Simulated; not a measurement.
Method: DFT PBE, scalar-relativistic, plane waves, PAW, and for the lanthanide a 4f-in-core norm-conserving potential. All cells share a 660 eV cutoff and Γ-centred k meshes spaced at most about 0.3 Å⁻¹ (about 0.25 or finer for metals, 2π included). No spin polarisation.

Each guess is relaxed in cell and atoms at zero pressure, on a coarse mesh first where it starts far from rest and then on a converged one. The steps can't lower the symmetry of the start, but it can rise. Energies are static (0 K, no zero-point motion).

Two unrelaxed guesses for LiPrP₃:

A.

```xyz
5
Lattice="4.6895 0.0000 0.0000 0.0000 4.6895 0.0000 0.0000 0.0000 4.6895" Properties=species:S:1:pos:R:3 pbc="T T T"
Li    0.0000    0.0000    0.0000
Pr    2.3447    2.3447    2.3447
P     2.3447    0.0000    2.3447
P     2.3447    2.3447    0.0000
P     0.0000    2.3447    2.3447
```

B.

```xyz
5
Lattice="4.8582 0.0000 0.0000 -2.4291 4.2074 0.0000 0.0000 0.0000 5.6909" Properties=species:S:1:pos:R:3 pbc="T T T"
Li    0.0000    0.0000    2.8454
Pr    2.4291    1.4024    0.0000
P    -0.8977    3.3232    0.0000
P     0.0000    1.7684    0.0000
P     0.8977    3.3232    0.0000
```

Question: Do they relax into the same structure? If not, which is lower?

Answer: No. B ends lower, by 0.86 eV/atom. A: Pm-3m at 20.6 Å³/atom → Pm-3m (cubic perovskite type) at 32.8 Å³/atom; B: P-6m2 at 23.3 Å³/atom → P-6m2 at 22.2 Å³/atom. Counting P atoms around Li and Pr (those within 1.25 times the shortest such distance or 1.15 times the sum of covalent radii, 1.27 where that leaves under three; the shortest distance is added where it exceeds 1.18 times the sum of covalent radii), the end of A has Li 12 from 3.9 Å, Pr 6 and the end of B has Li 6 from 2.8 Å, Pr 6. The end of B holds P–P units of three or more atoms (shortest 2.30 Å); in the end of A the shortest P–P distance is 3.87 Å. End of A. Conventional cell: a = 5.474 Å. Li is surrounded by 12 P at 3.87 Å (long against the sum of covalent radii); Pr is surrounded by 6 P at 2.74 Å; P is surrounded by 2 Pr at 2.74 Å, 4 Li at 3.87 Å and 8 P at 3.87 Å. End of B. Conventional cell: a = 5.716 Å, c = 3.929 Å. Li has 6 P at 2.78 Å; Pr is surrounded by 6 P at 2.88 Å; P is surrounded by 2 P at 2.30 Å, 2 Li at 2.78 Å and 2 Pr at 2.88 Å.

Ends held by symmetry can be saddle points. In P-6m2, Pm-3m an odd number of valence electrons (the lanthanide is held trivalent, its 4f shell in the core) allows no gap without spin; another valence of the lanthanide, a larger cell or a magnetic state could open one.

The lanthanide is trivalent by construction, without f bands, f moments or other valences.
